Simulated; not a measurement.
Level of theory: DFT PBE, scalar-relativistic, plane waves, PAW. All cells share a 420 eV cutoff and Γ-centred k meshes spaced about 0.3 Å⁻¹ or finer (0.25 for metals, 2π included). No spin polarisation in the final relaxations.

Each of these unrelaxed guesses is relaxed in cell and atoms within its symmetry. A guess keeps its type if space group and coordination stay and the shape of the cell changes little (axis ratios within about 15 %, angles within 6°); the volume may change.

1. Sn5GeN2

```cif
data_structure
_symmetry_space_group_name_H-M 'Cmmm'
_symmetry_Int_Tables_number 65
_cell_length_a 5.3130
_cell_length_b 8.5457
_cell_length_c 7.8077
_cell_angle_alpha 90.000
_cell_angle_beta 90.000
_cell_angle_gamma 90.000
_cell_volume 354.50
loop_
_atom_site_label
_atom_site_type_symbol
_atom_site_symmetry_multiplicity
_atom_site_Wyckoff_symbol
_atom_site_fract_x
_atom_site_fract_y
_atom_site_fract_z
_atom_site_occupancy
Sn1 Sn 2 c 0.50000 0.00000 0.50000 1
Sn2 Sn 8 m 0.25000 0.25000 0.27248 1
Ge1 Ge 2 a 0.00000 0.00000 0.00000 1
N1 N 4 j 0.50000 0.60245 0.50000 1
```

2. Hf4N2O

```cif
data_structure
_symmetry_space_group_name_H-M 'R-3m:H'
_symmetry_Int_Tables_number 166
_cell_length_a 3.2800
_cell_length_b 3.2800
_cell_length_c 33.1000
_cell_angle_alpha 90.000
_cell_angle_beta 90.000
_cell_angle_gamma 120.000
_cell_volume 308.39
loop_
_atom_site_label
_atom_site_type_symbol
_atom_site_symmetry_multiplicity
_atom_site_Wyckoff_symbol
_atom_site_fract_x
_atom_site_fract_y
_atom_site_fract_z
_atom_site_occupancy
Hf1 Hf 6 c 0.66667 0.33333 0.20833 1
Hf2 Hf 6 c 0.66667 0.33333 0.04163 1
N1 N 6 c 0.33333 0.66667 0.24997 1
O1 O 3 a 0.00000 0.00000 0.00000 1
```

3. ZrNb2N3

```cif
data_structure
_symmetry_space_group_name_H-M 'R-3m:H'
_symmetry_Int_Tables_number 166
_cell_length_a 3.1000
_cell_length_b 3.1000
_cell_length_c 25.6000
_cell_angle_alpha 90.000
_cell_angle_beta 90.000
_cell_angle_gamma 120.000
_cell_volume 213.06
loop_
_atom_site_label
_atom_site_type_symbol
_atom_site_symmetry_multiplicity
_atom_site_Wyckoff_symbol
_atom_site_fract_x
_atom_site_fract_y
_atom_site_fract_z
_atom_site_occupancy
Zr1 Zr 3 a 0.00000 0.00000 0.00000 1
Nb1 Nb 6 c 0.66667 0.33333 0.11113 1
N1 N 3 b 0.33333 0.66667 0.16667 1
N2 N 6 c 0.33333 0.66667 0.27777 1
```

4. Hf4N2O

```cif
data_structure
_symmetry_space_group_name_H-M 'P-3m1'
_symmetry_Int_Tables_number 164
_cell_length_a 3.2800
_cell_length_b 3.2800
_cell_length_c 11.0500
_cell_angle_alpha 90.000
_cell_angle_beta 90.000
_cell_angle_gamma 120.000
_cell_volume 102.95
loop_
_atom_site_label
_atom_site_type_symbol
_atom_site_symmetry_multiplicity
_atom_site_Wyckoff_symbol
_atom_site_fract_x
_atom_site_fract_y
_atom_site_fract_z
_atom_site_occupancy
Hf1 Hf 2 d 0.66667 0.33333 0.87500 1
Hf2 Hf 2 d 0.66667 0.33333 0.37500 1
N1 N 2 c 0.00000 0.00000 0.75000 1
O1 O 1 a 0.00000 0.00000 0.00000 1
```

Q: Which guesses survive the relaxation?

A: Guesses 2, 3 and 4 keep their type.

```json
{"guess": "1", "kept": "no", "start group": "Cmmm", "end group": "Cmmm", "V start (Å³/atom)": "22.2", "V end": "24.6", "b/a and c/a, end over start": "0.67, 0.73", "nearest neighbours start": "Ge 8, N 1, Sn 4/12", "nearest neighbours end": "Ge 8, N 1, Sn 7/14"}
{"guess": "2", "kept": "yes", "start group": "R-3m", "end group": "R-3m", "V start (Å³/atom)": "14.7", "V end": "13.5", "b/a and c/a, end over start": "1.00, 0.95", "nearest neighbours start": "Hf 3/6, N 6, O 6", "nearest neighbours end": "Hf 3/6, N 6, O 6"}
{"guess": "3", "kept": "yes", "start group": "R-3m", "end group": "R-3m", "V start (Å³/atom)": "11.8", "V end": "11.2", "b/a and c/a, end over start": "1.00, 0.98", "nearest neighbours start": "N 6, Nb 6, Zr 6", "nearest neighbours end": "N 6, Nb 6, Zr 6"}
{"guess": "4", "kept": "yes", "start group": "P-3m1", "end group": "P-3m1", "V start (Å³/atom)": "14.7", "V end": "13.5", "b/a and c/a, end over start": "1.00, 1.01", "nearest neighbours start": "Hf 3/6, N 6, O 6", "nearest neighbours end": "Hf 3/6, N 6, O 6"}
```

Neighbours count within 15 % of an atom's shortest distance; end groups are read at 0.02 Å (0.05 Å in metals).

These runs have no spin–orbit coupling, which can matter for Hf. With atoms moved at random, Hf4N2O P-3m1 came back. Without a clear test, and held by symmetry: Sn5GeN2 Cmmm, Hf4N2O R-3m and ZrNb2N3 R-3m.

In counts of neighbours, a slash parts the counts of unlike sites.

Cost: 8 of the runs behind this (PBE cell relaxation; inputs of 6 to 8 atoms) needed 15 s to 14 min of wall time each (median 2.5 min), on one thread of Arm Neoverse V1 or Arm Neoverse V2. Launch command: `dft run input.yaml --threads 1 --pin off --max-ram 2560MiB --backend cpu --events-out ev --progress --plain --runs-dir out`. The hosts were shared, so the times are rough. The program was a development build.
